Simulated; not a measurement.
**What strain does to Zn2SeS (ordering on zincblende)**

An ordered 4-atom cell of Zn2SeS on the zincblende lattice (P-4m2), relaxed with r2SCAN in a plane-wave code. The symmetry is P-4m2 (No. 115, tetragonal); a = 3.909 Å, c = 5.523 Å in the conventional setting, 21.10 Å³ an atom. S is surrounded by 4 Zn at 2.35 Å; Zn is surrounded by 2 S at 2.35 Å and 2 Se at 2.43 Å; Se is surrounded by 4 Zn at 2.43 Å.

The axes x, y and z are those of this cell:
```xyz
4
Lattice="3.9091 0.0000 0.0000 0.0000 3.9091 0.0000 0.0000 0.0000 5.5227" Properties=species:S:1:pos:R:3 pbc="T T T"
S     0.0000    0.0000    0.0000
Zn    0.0000    1.9545    4.2133
Se    1.9545    1.9545    2.7613
Zn    1.9545    0.0000    1.3093
```

Unstrained: The PBE gap is direct at Γ: 1.616 eV. The r2SCAN gap is direct at Γ: 2.168 eV. HSE06 gives a direct gap of 2.771 eV at Γ. Meshes: PBE 6×6×6, r2SCAN 6×6×6, HSE06 4×4×4. Strains are changes of length per length. After each strain the atoms were relaxed again with r2SCAN within the symmetry that the strain leaves, so tilts or polar shifts that break it weren't tested; points keep the names that they have in the unstrained zone. All values are calculated for a non-magnetic cell, which may be hypothetical.

Changes of the least gap in eV (an overlap counts as a negative gap):
```csv
strain,volume change (%),space group,PBE,r2SCAN,HSE06,"energy rise, r2SCAN (meV/atom)"
uniaxial +2.12 % along x,+2.1,Pmm2,-0.133,-0.140,–,3.5
```

Uniaxial +2.12 % along x, other directions held. r2SCAN: the gap goes from 2.168 to 2.028 eV (-0.140 eV); with r2SCAN the top three valence levels at Γ, grouped 2+1 from the top over 64 meV, become 1+1+1 over 119 meV. Stress change with r2SCAN, compression positive: xx -2.51, yy -0.64, zz -1.16 GPa.

The runs are scalar-relativistic, without spin-orbit coupling.

The meshes of the hybrids are coarse, so their gaps aren't converged to the digits shown.

The splittings at Γ are without spin-orbit coupling, which regroups them where it is of like size or larger.

Wall time of the runs with 4 atoms in the input: PBE band structure, 12 s on 2 threads; PBE single point, 15 s on 4 threads; PBE relaxation, 23 s on 2 threads; r2SCAN single point (2 runs), 17 to 41 s each on 2 to 4 threads; r2SCAN relaxation, 34 s on 2 threads; HSE06 single point, 91 s on 2 threads. They ran on Arm Neoverse V1 (where recorded). Launch command of the longest: `dft run input.yaml --threads 2 --pin off --max-ram 2211MiB --backend cpu --events-out ev --progress --plain --runs-dir out`. This isn't a like-for-like benchmark. Some hosts were shared with other jobs. The program was a development build.
